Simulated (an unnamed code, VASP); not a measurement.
**SnS in VASP and in the unnamed code**

Contents of INCAR:

```
SYSTEM = SnS
  PREC = Accurate
  ENCUT = 520
  EDIFF = 1E-7
  ISMEAR = -1
  SIGMA = 0.05
  LREAL = .FALSE.
  LASPH = .TRUE.
  NELM = 60
  ALGO = Normal
  ISIF = 2
  LWAVE = .FALSE.
  LCHARG = .FALSE.
  GGA = PE
  NBANDS = 17
```

Contents of KPOINTS:

```
regular mesh
0
G
  8 8 7
  0 0 0
```

Contents of POSCAR:

```
SnS
1.0
    2.2852300000     -2.7595200000      0.0000000000
    2.2852300000      2.7595200000      0.0000000000
    0.0000000000      0.0000000000      3.6137600000
Sn S
1 1
Direct
    0.0000000000      0.0000000000      0.0000000000
    0.5000000000      0.5000000000      0.5000000000
```

The input input.yaml:

```yaml
crystal:
  lattice:
    - [2.28523, -2.75952, 0.0]
    - [2.28523, 2.75952, 0.0]
    - [0.0, 0.0, 3.61376]
  atoms:
    - { symbol: Sn, position: [0.0, 0.0, 0.0] }
    - { symbol: S, position: [0.5, 0.5, 0.5] }
hamiltonian:
  xc: pbe
  pseudopotentials: { kind: paw }
kpoints:
  mp_grid: { grid: [8, 8, 7] }
scf:
  occupations: { method: fermi_dirac, width: 0.05 }
output:
  forces: true
  stress: true
  eigenvalues: true
```

The cell was built by a generator and needn't be a form met in nature.

Alike in both runs: task single point; functional PBE; k mesh 8 × 8 × 7; occupations fermi-dirac, width 0.05 eV; no spin polarisation.

|  | VASP | unnamed code |
| --- | --- | --- |
| version | VASP 6.6.1 | unnamed code |
| potentials or method | VASP PAW PBE potentials, release 64 (Sn_d, S) | unnamed-code PAW |
| plane-wave cutoff (eV) | 520 | 420 |
| valence electrons in the cell | 20 | 20 |

|  | VASP | unnamed code | unnamed code less VASP |
| --- | --- | --- | --- |
| gap on the k mesh at the Fermi level (eV) | none | none | - |
| pressure (GPa) | 0.3 | 0.3 | +0.06 |
| largest component of the traceless stress (GPa) | 0.25 | 0.25 | -0.004 |

A gap of «none» marks a metal or a gap that the smearing closes. With one functional, cell and mesh, what is left measures potentials, basis and numerics.

How long it took:

|  | VASP | unnamed code |
| --- | --- | --- |
| wall time | not given | 1.8 s |
| run on | 1 core | 1 thread |
| processor | Intel Xeon Platinum 8488C (Sapphire Rapids) | Intel Xeon at 2.3 GHz |
| launch command | `mpirun -np 1 vasp_std > vasp.out` | `dft run input.yaml --threads 1 --pin off --max-ram 3584MiB --backend cpu --events-out ev --progress --plain --runs-dir out` |

Each time is that of a single run on a host shared with other jobs, which can slow it. A run may also have computed things that aren't shown. The unnamed code was a development build. These times show the scale of the cost.
